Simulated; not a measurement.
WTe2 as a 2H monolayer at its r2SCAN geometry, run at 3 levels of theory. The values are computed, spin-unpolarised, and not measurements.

The LDA input:
```yaml
crystal:
  lattice:
    - [3.5603742569, 0.0, 0.0]
    - [-1.7801871285, 3.0833745535, 0.0]
    - [0.0, 0.0, 31.6987057624]
  atoms:
    - { symbol: W, position: [0.3333333333, 0.6666666667, 0.2839232639] }
    - { symbol: Te, position: [0.6666666667, 0.3333333333, 0.3404754404] }
    - { symbol: Te, position: [0.6666666667, 0.3333333333, 0.2273710874] }
  periodic: [true, true, false]
kpoints:
  mp_grid: { grid: [12, 12, 1] }
  band_path:
    path: [[0.0, 0.0, 0.0], [0.5, 0.0, 0.0], [0.3333333333, 0.3333333333, 0.0]]
    npoints: 1
hamiltonian:
  xc: lda
scf:
  occupations: { method: fixed }
  n_extra_bands: 4
output:
  forces: true
  stress: true
  eigenvalues: true
```

Main results, then, where recorded, the levels near the gap in eV from the Fermi energy (columns number the bands from 0), one row a point of the path (Γ, M, K):
```
Crystal: 3 atoms, lattice volume = 347.987 Å³
Symmetry: 12 space group operations
Space group: P-6m2 (ITA 187)
```
```
Basis set: ecut = 420 eV, 6711 PW (Γ)
k-points: 19 of 144 (time reversal used)
SCF 1 converged in 8 iterations: F = -23784.317100 eV  dr2 = 2.05e-8
Free energy (F): -23784.317100 eV
Fermi energy:    -5.004199 eV
--- Forces (eV/Å), atoms counted from 1 ---
  atom   1  W       0.00000      0.00000      0.00000
  atom   2  Te      0.00000      0.00000    -0.39230
  atom   3  Te      0.00000      0.00000      0.39230
--- 2D stress c σ (N/m, compression-positive) ---
       -3.509910       0.000000       0.000000
        0.000000      -3.509910       0.000000
        0.000000       0.000000       0.000000
  P = ½ c Tr σ = -3.5099 N/m
```
```tsv
band_19	band_20	band_21	band_22	band_23	band_24	band_25
-1.859	-0.942	-0.942	-0.434	3.054	3.054	3.341
-2.472	-1.708	-0.909	-0.551	1.683	2.008	2.931
-3.152	-3.103	-1.801	0.000	1.008	2.154	2.845
```

The LDA gap is direct at K: 1.01 eV.

Q: Another run on the same cell gave
```
Basis set: ecut = 500 eV, 8911 PW (Γ)
k-points: 19 of 144 (time reversal used)
SCF 1 converged in 7 iterations: F = -24387.140041 eV  dr2 = 9.06e-8
Free energy (F): -24387.140041 eV
Fermi energy:    -4.854054 eV
--- Forces (eV/Å), atoms counted from 1 ---
  atom   1  W       0.00000      0.00000      0.00000
  atom   2  Te      0.00000      0.00000      0.00071
  atom   3  Te      0.00000      0.00000    -0.00071
--- 2D stress c σ (N/m, compression-positive) ---
        0.000409       0.000000       0.000000
        0.000000       0.000409       0.000000
        0.000000       0.000000       0.000000
  P = ½ c Tr σ = 0.0004 N/m
```
```tsv
band_19	band_20	band_21	band_22	band_23	band_24	band_25
-2.025	-1.062	-1.062	-0.480	3.167	3.167	3.478
-2.680	-1.910	-1.031	-0.713	1.795	2.161	3.245
-3.430	-3.367	-2.012	0.000	1.113	2.299	2.998
```
Which level of theory and mesh gave it?

A: It is r2SCAN, on 12×12×1; the blocks that differ from the first input, but for the band path:
```yaml
hamiltonian:
  xc: r2scan
```
With r2SCAN the gap is 1.11 eV and direct, at K. The mean stress is close to zero (0.00 N/m).

r2SCAN0. Against the first input these blocks differ (the band path and keys that only write files left aside):
```yaml
kpoints:
  mp_grid: { grid: [6, 6, 1] }
hamiltonian:
  xc: r2scan0
```

```
Basis set: ecut = 500 eV, 8911 PW (Γ)
k-points: 7 of 36 (time reversal used)
SCF 1 stopped early in 5 iterations: F = -24387.135119 eV  dr2 = 1.78e-5
Exchange kernel: α = 0.2500, full range, Wigner–Seitz truncation, v(0) = 18136.3762 eV·Å³, q-mesh 6×6×1
SCF 2 stopped early in 9 iterations: F = -24383.015790 eV  dr2 = 1.78e-7
hybrid outer 1: dexx = +8.775e-3 eV, tail = 4.87e-5 eV
SCF 3 converged in 6 iterations: F = -24383.015841 eV  dr2 = 5.42e-10
hybrid outer 2: dexx = +8.469e-7 eV, tail = 1.31e-8 eV, Δε = 2.51e-3 eV, ΔF = 6.15e-3 eV/Å
Free energy (F): -24383.015841 eV
Fermi energy:    -5.427040 eV
--- Forces (eV/Å), atoms counted from 1 ---
  atom   1  W       0.00000      0.00000      0.00000
  atom   2  Te      0.00000      0.00000    -0.36864
  atom   3  Te      0.00000      0.00000      0.36864
--- 2D stress c σ (N/m, compression-positive) ---
       -2.013184       0.000000       0.000000
        0.000000      -2.013184       0.000000
        0.000000       0.000000       0.000000
  P = ½ c Tr σ = -2.0132 N/m
```
```tsv
band_19	band_20	band_21	band_22	band_23	band_24	band_25
-2.364	-1.230	-1.230	-0.616	4.350	4.350	4.719
-3.071	-2.232	-1.266	-0.867	2.938	3.372	4.437
-3.904	-3.816	-2.349	0.000	2.103	3.421	4.280
```

The r2SCAN0 gap is direct at K: 2.10 eV. The mean in-plane stress at these positions is -2.0 N/m, compression counted positive. The stress of a hybrid is loosely converged here.

The hybrids run on coarser meshes, which limits their stresses and small splittings of levels.

Totals of different functionals can't be compared.

Spin-orbit coupling is left out, which matters wherever the heavy atoms make up the band edges.

The meshes of the hybrids are coarse, so their gaps aren't converged to the digits shown.

Run times: 6 timed runs behind this (inputs of 3 atoms) took 8 to 37 s of wall time each (median 14 s), on 2 threads of AMD EPYC 7R13 (Zen 3), plus one NVIDIA H100 GPU for 3 of the runs. For example: LDA single point, 8 s on 2 threads; r2SCAN relaxation, 9.7 s on one NVIDIA H100 GPU, with 2 threads; r2SCAN single point, 18 s on 2 threads; r2SCAN0 single point, 37 s on one NVIDIA H100 GPU, with 2 threads. Each time covers all that its run computed. The hosts were shared with other jobs. The program was a development build.
